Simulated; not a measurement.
Computed with DFT PBE, scalar-relativistic, plane waves, PAW. All cells share a 420 eV cutoff and Γ-centred k meshes spaced about 0.3 Å⁻¹ or finer (0.25 for metals, 2π included). No spin polarisation in the final relaxations.

These are static total energies at zero pressure. All come from trial cells, and lower structures may exist.

Task: Order these relaxed structures of Cs3LuO3 by energy, lowest first, with the energy over the lowest of them.
A.

```
CELL_PARAMETERS angstrom
5.54491 0.00000 0.00000
0.00000 5.54491 0.00000
0.00000 0.00000 5.54491
ATOMIC_POSITIONS crystal
Cs 0.00000 0.50000 0.00000
Cs 0.00000 0.00000 0.50000
Cs 0.50000 0.00000 0.00000
Lu 0.50000 0.50000 0.50000
O 0.50000 0.00000 0.50000
O 0.50000 0.50000 0.00000
O 0.00000 0.50000 0.50000
```

B.

```
CELL_PARAMETERS angstrom
4.07956 0.00000 0.00000
0.00000 4.07956 0.00000
0.00000 0.00000 12.70682
ATOMIC_POSITIONS crystal
Cs 0.50000 0.50000 0.24870
Cs 0.50000 0.50000 0.75130
Cs 0.00000 0.00000 0.00000
Lu 0.00000 0.00000 0.50000
O 0.00000 0.00000 0.34084
O 0.00000 0.00000 0.65916
O 0.50000 0.50000 0.00000
```

C.

```
CELL_PARAMETERS angstrom
-2.35788 3.82682 5.53073
2.35788 -3.82682 5.53073
2.35788 3.82682 -5.53073
ATOMIC_POSITIONS crystal
Cs 0.26644 0.76644 0.50000
Cs 0.73356 0.23356 0.50000
Cs 0.50000 0.50000 0.00000
Lu 0.00000 0.00000 0.00000
O 0.27491 0.00000 0.27491
O 0.72509 0.00000 0.72509
O 0.00000 0.50000 0.50000
```

Result: C (0 meV/atom), B (128 meV/atom), A (189 meV/atom). Forms: C Immm; B P4/mmm; A Pm-3m. Counting O atoms around Cs and Lu (those within 1.25 times the shortest such distance or 1.15 times the sum of covalent radii; a plus sign parts nearer from farther groups; a slash parts the counts of unlike sites): C has Cs 3/4, Lu 2+2; B has Cs 4/5, Lu 2; A has Cs 4, Lu 6.

A magnetic state wasn't ruled out in cells without spin, among them P4/mmm. With atoms moved at random, Immm (by 0.53 eV/atom) fell into a lower structure. Without a clear test, and held by symmetry: P4/mmm and Pm-3m. Some candidate types were left out of the draw beforehand, so a known form may be missing.

Time and hardware: 6 of the runs behind this (PBE cell relaxation; inputs of 7 atoms) took 13 s to 7.1 min of wall time each (median 1.9 min), on one thread of Arm Neoverse V1. Launch command: `dft run input.yaml --threads 1 --pin off --max-ram 2560MiB --backend cpu --events-out ev --progress --plain --runs-dir out`. The hosts were shared with other jobs. The program was a development build.
